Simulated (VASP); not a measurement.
Input of a VASP 6.6.1 run:

INCAR

```
SYSTEM = HoS
PREC = Accurate
ENCUT = 520
EDIFF = 1E-6
ISMEAR = 0
SIGMA = 0.05
LREAL = .FALSE.
LASPH = .TRUE.
NELM = 150
ALGO = Normal
ISIF = 2
LWAVE = .FALSE.
LCHARG = .FALSE.
ISPIN = 2
MAGMOM = -0.46 0
LORBIT = 11
LMAXMIX = 6
LDAU = .TRUE.
LDAUTYPE = 2
LDAUL = 3 -1
LDAUU = 8 0
LDAUJ = 0 0
LDAUPRINT = 1
GGA = CA
```

File KPOINTS:

```
regular mesh
0
G
  6 6 6
  0 0 0
```

File POSCAR:

```
HoS
1.0
    0.0000000000      3.0057616300      3.0057616300
    3.0057616300      0.0000000000      3.0057616300
    3.0057616300      3.0057616300      0.0000000000
Ho S
1 1
Direct
    0.0000000000      0.0000000000      0.0000000000
    0.2500000000      0.2500000000      0.2500000000
```

Potentials or basis: VASP PAW PBE potentials, release 64 (Ho, S).

Launch:

```bash
$ cat potpaw_PBE.64/Ho/POTCAR potpaw_PBE.64/S/POTCAR > POTCAR
$ mpirun -np 1 vasp_std > vasp.out
```

Task: Predict the band gap on the k mesh.

Result: 0.35 eV, indirect (least direct gap 0.39 eV).

Task: Predict the pressure.

Result: 5.7 GPa.

Task: Estimate the site moments.

Result: Ho -3.03; S +0.02 μB.

Eigenvalues of the final occupation matrices:
| site | spin | trace | eigenvalues |
| --- | --- | --- | --- |
| site 1 f | 1 | 3.83 | 0.00 0.00 0.00 0.90 0.98 0.98 0.98 |
| site 1 f | 2 | 6.89 | 0.97 0.98 0.98 0.98 0.99 0.99 0.99 |

Caveat: the magnetic or orbital state may not be the lowest; the PAW data sets were made with another functional, which shifts forces and pressure a little; spin-orbit coupling is left out, which moves the levels of the heavy elements. The state reached can hang on the start; a lower one may exist.

Cost: the LDA+U single point behind this (2 atoms in its input) took 52 s of wall time on one MPI rank of Intel Xeon 6975P-C (Granite Rapids). The host was shared with other jobs, which can slow a run.
